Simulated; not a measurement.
ScF3: phonons across the zone

Computed with DFT PBE, scalar-relativistic, plane waves, PAW. Settings: 420 eV plane-wave cutoff, Γ-centred 6×6×6 mesh, fixed occupations. No spin polarisation. Phonons by linear response, acoustic sum rule imposed.

Relaxed structure:
```
Sc F
1.0
     4.06318    0.00000    0.00000
     0.00000    4.06318    0.00000
     0.00000    0.00000    4.06318
Sc F
1 3
Direct
  0.50000 0.50000 0.50000
  0.00000 0.50000 0.50000
  0.50000 0.00000 0.50000
  0.50000 0.50000 0.00000
```

The cell has the ReO3 type, in a space group that the Crystallography Open Database lists for this formula; it was reached from a generator's guess. The q mesh is coarse, so values between its points are rough.

Force constants from linear response on a 2×2×2 q mesh.

Question: Is the structure dynamically stable on the q mesh?

Answer: Yes, on this mesh: no mode is imaginary.

Question: Give the frequencies (cm⁻¹) at the zone-boundary points of high symmetry (interpolated where a point lies off the q mesh).

Answer:
```tsv
point	q	frequencies
X	0.000 0.500 0.000	62 62 141 167 167 174 174 174 418 418 433 557
M	0.500 0.500 0.000	32 113 157 157 166 166 245 396 396 415 426 590
R	0.500 0.500 0.500	32 32 32 240 240 240 375 375 375 425 425 616
```

Timing: the PBE phonon run behind this took 3.6 min of wall time on one thread of Arm Neoverse V1, with a peak memory of 0.7 GiB. The command was `dft run input.yaml --threads 1 --pin off --max-ram 2560MiB --backend cpu --events-out ev --progress --plain --runs-dir out`. The host was shared, so the time is rough. The program was a development build.
